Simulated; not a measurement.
Crystal: GePd.

```
CELL_PARAMETERS angstrom
3.17167 0.00000 0.00000
0.00000 3.17167 0.00000
0.00000 0.00000 3.17167
ATOMIC_POSITIONS crystal
Ge 0.00000 0.00000 0.00000
Pd 0.50000 0.50000 0.50000
```

The cell was built by a generator and needn't be a form met in nature.

A run of the program on this cell left the log below. Logs are shortened: lines on timing, memory, paths and dates and some standing lists are left out, and cuts for length are marked.

```text
Warning: RAYON_NUM_THREADS=2 ignored (pool sized by the plan → 2); use --threads N
scf.n_extra_bands = 6 over 16 filled bands (N_el = 32.0): the run solves 22 bands
Engine: dft, aarch64-unknown-linux-gnu
Pseudopotentials: kind: paw
Pseudopotential: Ge, paw, valence charge 14, recommended cutoff 420 eV (normal), Ge.paw
Pseudopotential: Pd, paw, valence charge 18, recommended cutoff 420 eV (normal), Pd.paw
Functional definition: SPW92
  exchange = slater_x
  correlation = pw_c
Crystal: 2 atoms, lattice volume = 31.905 Å³
Basis set: ecut = 420 eV, 619 PW (Γ)
Bands: 22, of which v1, the nominal top of the filled ones, is band 16 counted from 1 (15 counted from 0)
Symmetry: 48 space group operations
Space group: Pm-3m (ITA 221), of the structure as read, at distance tolerance 3.2e-5 Å
k-points: 35 of 512
Non-local potential: Ge, projectors of the file, l = 0: 2, l = 1: 2, l = 2: 3, l = 3: 1
Non-local potential: Pd, projectors of the file, l = 0: 2, l = 1: 2, l = 2: 2, l = 3: 1
PAW form: soft (Blöchl's): semilocal exchange-correlation on the pseudo side does not see the compensation charge
PAW frozen core: Ge, regenerated for the run's functional, and the local potential with it (the file was generated under x = pbe(κ = 0.804, μ = 0.2195149727645171), c = pbe(β = 0.06672455060314922))
PAW frozen core: Pd, regenerated for the run's functional, and the local potential with it (the file was generated under x = pbe(κ = 0.804, μ = 0.2195149727645171), c = pbe(β = 0.06672455060314922))
PAW one-centre angular grid: Ge, 590 points (default); XC on 64 Gauss nodes
PAW one-centre angular grid: Pd, 590 points (default); XC on 64 Gauss nodes
Initial density: superposition of atomic densities (neutral atoms: chi_scale 0, normalization atom), corrected by the library's trained network
Initial wavefunctions: pseudopotential atomic-orbital guess
Functional: x = slater, c = lda
SCF iter   1: F=—  HF=-11060.818256 eV  |F-HF|=—  |Δ(HF+E_count)|=         —  Δρ=1.23e-2  dr2=5.46e-2  ethr=1.77e-3  ⟨swp⟩=5.6  Hψ=3506  notcnv=0
preconditioner: auto → none  [insulator: Δε(μ)=0.186 eV  Ē_g=19.996 eV  σ=0.050 eV  W_gap=0.60  n_scr=6 (ndim 8)  ℏωp=32.2 eV  f_vac=0.000  D(μ)=0.54/eV (n_scr^D=0)  ε∞_Penn≈3.6]
SCF iter   2: F=—  HF=-11060.808552 eV  |F-HF|=—  |Δ(HF+E_count)|=   9.70e-3  Δρ=3.46e-3  dr2=4.27e-3  ethr=1.71e-4  ⟨swp⟩=2.0  Hψ=1205  notcnv=0  defer=35
SCF iter   3: F=—  HF=-11060.807538 eV  |F-HF|=—  |Δ(HF+E_count)|=   1.01e-3  Δρ=1.03e-3  dr2=2.75e-4  ethr=1.34e-5  ⟨swp⟩=1.9  Hψ=867  notcnv=0  defer=35
SCF iter   4: F=—  HF=-11060.807459 eV  |F-HF|=—  |Δ(HF+E_count)|=   7.91e-5  Δρ=1.88e-4  dr2=8.05e-6  ethr=8.60e-7  ⟨swp⟩=2.1  Hψ=953  notcnv=0  defer=35
SCF iter   5: F=—  HF=-11060.807456 eV  |F-HF|=—  |Δ(HF+E_count)|=   3.42e-6  Δρ=6.10e-5  dr2=2.21e-7  ethr=2.51e-8  ⟨swp⟩=2.0  Hψ=1112  notcnv=0  defer=35
SCF iter   6: F=-11060.807456 eV  HF=-11060.807456 eV  |F-HF|=2.26e-8  |Δ(HF+E_count)|=   1.65e-7  Δρ=8.40e-6  dr2=9.30e-9  ethr=3.13e-10  ⟨swp⟩=7.3  Hψ=3198  notcnv=0
SCF 1 converged in 6 iterations: F = -11060.807456 eV  dr2 = 9.30e-9
  greatest PAW one-centre occupation: 0.998 electrons in one spin orbital (limit 2), on the Ge atom at site 0 (counted from 0), in its partial waves of l = 2
NSCF: frozen V_eff on 86 k-points
SCF converged after 6 iterations
Free energy (F): -11060.807456 eV
Harris-Foulkes:  -11060.807456 eV  (|F-HF|=2.26e-8)
Internal energy: -11060.802235 eV  (E = F + TS)
E sigma→0 (E₀):  -11060.804845 eV
Entropy (-TS):   -0.005221 eV (-2.611 meV/atom)
Fermi energy:    15.857610 eV
--- Per-component energies (eV) ---
  E_band       = -266.688727
  E_kinetic    = 625.723873
  E_local      = -3906.474190  (includes V_loc(G=0)·N_el)
  E_nonlocal   = 643.066024
  E_hartree    = 1646.958951
  E_xc         = -243.136654
  E_vxc        = -276.766901  (∫ρ·V_xc dr)
  E_paw        = -5562.826815  (= ΣΔE_a)
  E_vpaw       = -646.161982  (= ΣTr[D̂ρ^β])
  E_aug_tail   = 0.000494  (compensation charges beyond the density's cutoff)
  E_ewald      = -4266.702979
  E_core_change = 2.589060  (= ΣΔE_core)
  E_smearing   = -0.005221  (= −TS)
  E_closure    = 0.000000  (closes the sum)
  Σ components = -11060.807456   (vs F -11060.807456, Δ=0.00e0)
--- Forces (eV/Å), atoms counted from 1 ---
  atom   1  Ge    -0.00000000     0.00000000     0.00000000
  atom   2  Pd     0.00000000     0.00000000     0.00000000
  max |Σ_I F_I| component: 2.52e-29 eV/Å
--- Stress (GPa, compression-positive) ---
       -9.606095       0.000000       0.000000
       -0.000000      -9.606095       0.000000
        0.000000       0.000000      -9.606095
  P = ⅓ Tr σ = -9.6061 GPa (-96.061 kbar)
--- Band table (eV; the first three rows and the last of 35) ---
  k-point 0: bands = ["-68.6125", "-34.3989", "-34.3989", "-34.3989", "-8.9457", "-8.9457", "-8.8944", "-8.8944", "-8.8944", "3.8112", "11.6365", "11.6365", "13.5347", "13.5347", "13.5347", "18.1240", "18.1240", "18.1240", "21.9744", "25.3712", "25.3712", "33.9704"]
  k-point 1: bands = ["-68.6121", "-34.4058", "-34.3983", "-34.3983", "-8.9451", "-8.9377", "-8.8965", "-8.8965", "-8.8940", "4.0429", "11.6283", "11.6815", "13.3028", "13.3028", "13.5448", "16.7288", "18.5972", "18.5972", "22.8339", "25.1782", "26.5559", "32.3343"]
  k-point 2: bands = ["-68.6113", "-34.4223", "-34.3970", "-34.3970", "-8.9436", "-8.9184", "-8.9015", "-8.9015", "-8.8930", "4.7149", "11.2216", "11.7936", "12.8453", "12.8453", "13.5694", "15.1025", "19.7703", "19.7703", "23.5064", "24.7065", "29.2377", "29.5050"]
  k-point 34: bands = ["-68.6052", "-34.4364", "-34.4364", "-34.4364", "-8.9265", "-8.9265", "-8.9265", "-8.8593", "-8.8593", "10.2153", "10.2153", "10.2153", "10.6749", "14.3460", "14.3460", "18.9388", "18.9388", "18.9388", "19.1233", "19.1233", "19.1233", "22.8173"]
```

Question: Write the input and the command behind it.

Answer: Band structure with LDA, no spin polarisation. The files as run (others can give the same):

input.yaml
```yaml
crystal:
  lattice:
    - [3.17167, 0.0, 0.0]
    - [0.0, 3.17167, 0.0]
    - [0.0, 0.0, 3.17167]
  atoms:
    - { symbol: Ge, position: [0.0, 0.0, 0.0] }
    - { symbol: Pd, position: [0.5, 0.5, 0.5] }
hamiltonian:
  xc: lda
  pseudopotentials: { kind: paw }
kpoints:
  mp_grid: { grid: [8, 8, 8] }
  band_path:
    path:
      - [[0.0, 0.0, 0.0], [0.0, 0.5, 0.0], [0.5, 0.5, 0.0], [0.0, 0.0, 0.0], [0.5, 0.5, 0.5], [0.0, 0.5, 0.0]]
      - [[0.5, 0.5, 0.0], [0.5, 0.5, 0.5]]
    npoints: 14
scf:
  occupations: { method: fermi_dirac, width: 0.05 }
  n_extra_bands: 6
output:
  forces: true
  stress: true
  eigenvalues: true
  fatbands: true
```

Potentials or basis: built-in PAW.
Run with:
```bash
$ dft run input.yaml --threads 2 --pin off --max-ram 5632MiB --backend cpu --events-out ev --progress --plain --runs-dir out
```

Caveat: the PAW data sets come from PBE, with cores solved anew for the run's functional, which leaves a small shift of forces and pressure.

Time and hardware: the LDA band structure behind this (2 atoms in its input) took 1.6 s (wall time) on 2 threads of Arm Neoverse V2, with a peak memory of 0.29 GiB. The host was shared, and the program was a development build.
